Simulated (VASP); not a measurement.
Input of a VASP 6.6.1 run:

INCAR

```
SYSTEM = O
ALGO = Normal
EDIFF = 1E-6
ENCUT = 520
ISIF = 2
ISMEAR = 0
ISPIN = 2
LASPH = .TRUE.
LCHARG = .FALSE.
LMIXTAU = .TRUE.
LORBIT = 11
LREAL = .FALSE.
LWAVE = .FALSE.
MAGMOM = 1 1
METAGGA = R2SCAN
NBANDS = 17
NELM = 120
PREC = Accurate
SIGMA = 0.02
```

The input KPOINTS:

```
k-points
0
G
  1 1 1
  0 0 0
```

The input POSCAR:

```
O
1.0
   10.0000000000      0.0000000000      0.0000000000
    0.0000000000     10.5000000000      0.0000000000
    0.0000000000      0.0000000000     11.0000000000
O
2
Direct
    0.5000000000      0.5000000000      0.4442200000
    0.5000000000      0.5000000000      0.5557800000
```

Potentials or basis: VASP PAW PBE potentials, release 64 (O).

Command:

```console
$ cat potpaw_PBE.64/O/POTCAR > POTCAR
$ mpirun -np 1 vasp_std > vasp.out
```

(1) Predict the gap between the frontier levels.

(2) What does it give for the largest force?

(3) What does it give for the site moments?

## Answers

(1) 3.44 eV.

(2) 0.384 eV/Å.

(3) O +0.83 μB.

Caveat: the standard files for N, O and F lose accuracy on very short bonds; the PAW data sets were made with another functional, which shifts forces and pressure a little.

Time and hardware: the r2SCAN single point behind this (2 atoms in its input) took 14 min on one MPI rank of Intel Xeon Platinum 8488C (Sapphire Rapids). The host was shared with other jobs.
